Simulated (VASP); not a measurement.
# BeSe in VASP: relaxing the cell with several functionals, part 2 of 2

VASP 6.6.1, plane waves, PAW. Earlier steps stand in the parts before.

### Step 4. Relaxation with LDA

Input file INCAR:

```
ENCUT = 600.000000
SIGMA = 0.020000
EDIFF = 1.00e-07
EDIFFG = -5.00e-03
GGA = CA
PREC = Accurate
IBRION = 2
ISIF = 3
ISMEAR = -1
NBANDS = 11
NELM = 120
NSW = 40
LASPH = .TRUE.
LCHARG = .FALSE.
LWAVE = .FALSE.
LREAL = .FALSE.
```

Input file KPOINTS:

```
KPOINTS created by Atomic Simulation Environment
0
Gamma
8 8 8
0 0 0
```

Input file POSCAR:

```
Be Se
 1.0000000000000000
     0.0000000000000000    2.5889072756181974    2.5889072756181974
     2.5889072756181974    0.0000000000000000    2.5889072756181974
     2.5889072756181974    2.5889072756181974    0.0000000000000000
 Be  Se
   1   1
Cartesian
  0.0000000000000000 -0.0000000000000000 -0.0000000000000000
  1.2944536378090987  1.2944536378090987  1.2944536378090987
```

The run uses the recommended LDA PAW datasets (8 valence electrons a neutral cell).

On the command line:

```sh
$ mpirun -np 1 vasp_std
```

The first run moved the cell so far that it was started again from its end, on a fresh basis. The second run's POSCAR:

```
Be Se
 1.0000000000000000
     0.0000000000000000    2.5436987762193493    2.5436987762193493
     2.5436987762193493    0.0000000000000000    2.5436987762193493
     2.5436987762193493    2.5436987762193493    0.0000000000000000
 Be  Se
   1   1
Cartesian
  0.0000000000000000  0.0000000000000000  0.0000000000000000
  1.2718493881096746  1.2718493881096746  1.2718493881096746
```

The files below are the second run's.

Printed to the terminal (iteration lines stand in OSZICAR):

```text
POSCAR found type information on POSCAR BeSe
 POSCAR found :  2 types and       2 ions
 LDA part: xc-table for (Slater(with rela. corr.)+CA(PZ))
 , standard interpolation
 POSCAR, INCAR and KPOINTS ok, starting setup
 FFT: planning ... GRIDC
 FFT: planning ... GRID_SOFT
 FFT: planning ... GRID
 WAVECAR not read
 WARNING: random wavefunctions but no delay for mixing, default for NELMDL
 entering main loop
 curvature:   0.00 expect dE= 0.000E+00 dE for cont linesearch  0.000E+00
 search vector abs. value=  0.351E-06
 reached required accuracy - stopping structural energy minimisation
```

OSZICAR:

```text
N       E                     dE             d eps       ncg     rms          rms(c)
DAV:   1     0.218281763313E+02    0.21828E+02   -0.40900E+03   638   0.700E+02
DAV:   2    -0.890090411353E+01   -0.30729E+02   -0.29640E+02   811   0.108E+02
DAV:   3    -0.102080183594E+02   -0.13071E+01   -0.13044E+01   782   0.234E+01
DAV:   4    -0.102141763120E+02   -0.61580E-02   -0.61577E-02   738   0.176E+00
DAV:   5    -0.102141971329E+02   -0.20821E-04   -0.20820E-04   788   0.103E-01    0.367E+00
DAV:   6    -0.100708336929E+02    0.14336E+00   -0.75392E-02   727   0.128E+00    0.222E+00
DAV:   7    -0.100100482391E+02    0.60785E-01   -0.12388E-01   753   0.165E+00    0.251E-01
DAV:   8    -0.100102058338E+02   -0.15759E-03   -0.29349E-03   713   0.335E-01    0.212E-02
DAV:   9    -0.100102086301E+02   -0.27963E-05   -0.26787E-05   786   0.352E-02    0.200E-02
DAV:  10    -0.100102094136E+02   -0.78350E-06   -0.37191E-06   741   0.872E-03    0.356E-03
DAV:  11    -0.100102096313E+02   -0.21763E-06   -0.78536E-07   749   0.406E-03    0.375E-03
DAV:  12    -0.100102096015E+02    0.29774E-07   -0.65992E-08   429   0.149E-03
   1 F= -.10010210E+02 E0= -.10010210E+02  d E =-.100102E+02
```

OUTCAR, selected sections:

```text
k-points           NKPTS =     29   k-points in BZ     NKDIM =     29   number of bands    NBANDS=     11

   NELECT =       8.0000    total number of electrons

   dimension x,y,z NGX =    30 NGY =   30 NGZ =   30
   dimension x,y,z NGXF=    60 NGYF=   60 NGZF=   60

  energy-cutoff  :      600.00
  volume of cell :       32.92
      direct lattice vectors                 reciprocal lattice vectors
     0.000000000  2.543698776  2.543698776    -0.196564155  0.196564155  0.196564155
     2.543698776  0.000000000  2.543698776     0.196564155 -0.196564155  0.196564155
     2.543698776  2.543698776  0.000000000     0.196564155  0.196564155 -0.196564155

 k-points in reciprocal lattice and weights: KPOINTS created by Atomic Simulation Env
   0.00000000  0.00000000  0.00000000       0.002
   0.12500000  0.00000000  0.00000000       0.016
   0.25000000  0.00000000  0.00000000       0.016
   0.37500000  0.00000000  0.00000000       0.016
   0.50000000  0.00000000  0.00000000       0.008
   0.12500000  0.12500000  0.00000000       0.012
   0.25000000  0.12500000  0.00000000       0.047
   0.37500000  0.12500000  0.00000000       0.047
[... 21 more k-points ...]

 E-fermi :   4.0918

 k-point     1 :       0.0000    0.0000    0.0000
  band No.  band energies     occupation
      1     -10.3881      2.00000
      2       3.6439      2.00000
      3       3.6439      2.00000
      4       3.6439      2.00000
      5       8.0829      0.00000
      6       8.5784      0.00000
      7       8.5784      0.00000
      8       8.5784      0.00000
      9      15.6778      0.00000
     10      16.2933      0.00000
     11      16.2933      0.00000

 k-point     2 :       0.1250    0.0000    0.0000
  band No.  band energies     occupation
      1     -10.2273      2.00000
      2       2.2754      2.00000
      3       3.4191      2.00000
      4       3.4191      2.00000
      5       8.1989      0.00000
      6       8.9434      0.00000
      7       8.9434      0.00000
      8       9.8644      0.00000
      9      15.2706      0.00000
     10      15.2706      0.00000
     11      15.7767      0.00000

 k-point     3 :       0.2500    0.0000    0.0000
  band No.  band energies     occupation
      1      -9.7880      2.00000
      2       0.1047      2.00000
      3       2.9825      2.00000
      4       2.9825      2.00000
      5       8.1310      0.00000
      6       9.5032      0.00000
      7       9.5032      0.00000
      8      12.0734      0.00000
      9      14.9335      0.00000
     10      14.9335      0.00000
     11      15.6074      0.00000

 k-point     4 :       0.3750    0.0000    0.0000
  band No.  band energies     occupation
      1      -9.2410      2.00000
      2      -1.6166      2.00000
      3       2.6376      2.00000
      4       2.6376      2.00000
      5       8.0524      0.00000
      6       9.6021      0.00000
      7       9.6021      0.00000
      8      13.3405      0.00000
      9      16.0847      0.00000
     10      16.2405      0.00000
     11      16.2405      0.00000

 k-point     5 :       0.5000    0.0000    0.0000
  band No.  band energies     occupation
      1      -8.9632      2.00000
      2      -2.3000      2.00000
      3       2.5127      2.00000
      4       2.5127      2.00000
      5       8.0202      0.00000
      6       9.5434      0.00000
      7       9.5434      0.00000
      8      13.5088      0.00000
      9      17.1711      0.00000
     10      18.0405      0.00000
     11      18.0405      0.00000

 k-point     6 :       0.1250    0.1250    0.0000
  band No.  band energies     occupation
      1     -10.1737      2.00000
      2       2.4979      2.00000
      3       2.9907      2.00000
      4       2.9907      2.00000
      5       8.0168      0.00000
      6       9.4957      0.00000
      7       9.5848      0.00000
      8       9.5848      0.00000
      9      13.7344      0.00000
     10      16.4393      0.00000
     11      16.6261      0.00000

[... the tables of k-points 7 to 29 left out ...]

  Total        0.0022033      0.0022033      0.0022033     -0.0000000      0.0000000     -0.0000000
  in kB        0.1072418      0.1072418      0.1072418     -0.0000000      0.0000000     -0.0000000
  external PRESSURE =       0.1072418 kB  Pullay stress =       0.0000000 kB

 POSITION                                       TOTAL-FORCE (eV/Angst)
 -----------------------------------------------------------------------------------
      0.00000      0.00000      0.00000         0.000000      0.000000      0.000000
      1.27185      1.27185      1.27185        -0.000000     -0.000000     -0.000000
 -----------------------------------------------------------------------------------
    total drift:                                0.000000      0.000000      0.000000

  FREE ENERGIE OF THE ION-ELECTRON SYSTEM (eV)
  ---------------------------------------------------
  free  energy   TOTEN  =       -10.0102096015 eV

  energy  without entropy=      -10.0102096015  energy(sigma->0) =      -10.01020960
```

CONTCAR

```
Be Se
   1.00000000000000
     0.0000000000000000    2.5436987762193493    2.5436987762193493
     2.5436987762193493    0.0000000000000000    2.5436987762193493
     2.5436987762193493    2.5436987762193493    0.0000000000000000
  Be              Se
     1     1
Direct
     0.0000000000000000    0.0000000000000000    0.0000000000000000
     0.2500000000000000    0.2500000000000000    0.2500000000000000

  0.00000000E+00  0.00000000E+00  0.00000000E+00
  0.00000000E+00  0.00000000E+00  0.00000000E+00
```

Wall time 12 s (1 MPI rank of Intel Xeon Platinum 8488C, shared host); peak memory 0.15 GiB.

|  | before | after | change |
| --- | --- | --- | --- |
| a (Å) | 5.178 | 5.087 | -1.75 % |
| volume (Å³/atom) | 17.352 | 16.459 | -5.15 % |
| shortest distance (Å) | 2.242 | 2.203 | -1.75 % |
| space group | F-43m | F-43m | same |

### Step 5. What came out

The summary covers parts 1 to 2.

| level | a (Å) | volume (Å³/atom) | space group |
| --- | --- | --- | --- |
| PBE | 5.181 | 17.389 | F-43m |
| PBEsol | 5.135 | 16.927 | F-43m |
| LDA | 5.087 | 16.459 | F-43m |

The PBE run changed the volume by +27.0 % from its own start of 13.69 Å³/atom. LDA gives the smallest cell and PBE the largest, 5.6 % apart in volume. LDA's volume lies 5.3 % below PBE's.
